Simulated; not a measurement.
All numbers below come from DFT PBE, scalar-relativistic, plane waves, PAW. All cells share a 420 eV cutoff and Γ-centred k meshes spaced at most about 0.3 Å⁻¹ (about 0.25 or finer for metals, 2π included). No spin polarisation in the final relaxations.

Temperature and zero-point effects are left out.

Two forms of C were relaxed alike.

1.

```yaml
crystal:
  lattice:
    - [2.46650, 0.00000, 0.00000]
    - [-1.23325, 2.13605, 0.00000]
    - [0.00000, 0.00000, 4.42892]
  atoms:
    - { symbol: C, position: [0.66667, 0.33333, 0.50000] }
    - { symbol: C, position: [0.33333, 0.66667, 0.50000] }
```

2.

```yaml
crystal:
  lattice:
    - [2.67967, 0.00000, 0.00000]
    - [0.00000, 7.19958, 0.00000]
    - [-1.26214, 0.00000, 3.62339]
  atoms:
    - { symbol: C, position: [0.22016, 0.07729, 0.30244] }
    - { symbol: C, position: [0.77984, 0.57729, 0.19756] }
    - { symbol: C, position: [0.77984, 0.92271, 0.69756] }
    - { symbol: C, position: [0.22016, 0.42271, 0.80244] }
    - { symbol: C, position: [0.58746, 0.13113, 0.70030] }
    - { symbol: C, position: [0.41254, 0.63113, 0.79970] }
    - { symbol: C, position: [0.41254, 0.86887, 0.29970] }
    - { symbol: C, position: [0.58746, 0.36887, 0.20030] }
    - { symbol: C, position: [0.65556, 0.15943, 0.11682] }
    - { symbol: C, position: [0.34444, 0.65943, 0.38318] }
    - { symbol: C, position: [0.34444, 0.84057, 0.88318] }
    - { symbol: C, position: [0.65556, 0.34057, 0.61682] }
```

Task: Which is lower in energy, and by how much?

Result: Cell 1 is lower, by 1.12 eV/atom. Cell 1 has space group P6/mmm (No. 191), 11.7 Å³/atom and no gap on its mesh; cell 2 has space group P2_1/c (No. 14), 5.8 Å³/atom and a gap of 2.13 eV. Counting all near atoms (those within 1.25 times the shortest such distance or 1.15 times the sum of covalent radii, 1.27 where that leaves under three), cell 1 has C 3 and cell 2 has C 4. In cell 1, C has 3 C at 1.42 Å. In cell 2, C on its first site has 4 C at 1.56–1.66 Å; C on its second site has 4 C at 1.56–1.59 Å; C on its third site has 3 C at 1.56 Å and 1 C at 1.66 Å. Both come from invented guesses. The part of the Crystallography Open Database at hand lists C in space groups No. 58, 69, 71, 141, 166 and others; sharing a group (P6/mmm) doesn't make a cell the listed structure.

Weakly bound directions are ill-defined at this level, which has no dispersion term (P6/mmm), and this can change margins and order among such cells. Kohn–Sham gaps at this level usually fall short of measured ones. The zero gap of P6/mmm may come from the functional, which often closes small gaps, or the cell may be a true semimetal. With atoms moved at random, P6/mmm came back. Other cells relaxed within their symmetry can be saddle points.

Cost: of two of the runs behind this (PBE cell relaxation; inputs of 2 to 12 atoms), the shorter took 19 s of wall time and the longer 57 s, on 1 to 4 threads of Arm Neoverse N1 or Intel Xeon at 2.5 GHz (Skylake/Cascade Lake). Launch command of the longer: `dft run input.yaml --threads 4 --pin off --max-ram 8192MiB --backend cpu --events-out ev --progress --plain --runs-dir out`. The hosts were shared, so the times are rough. The program was a development build.
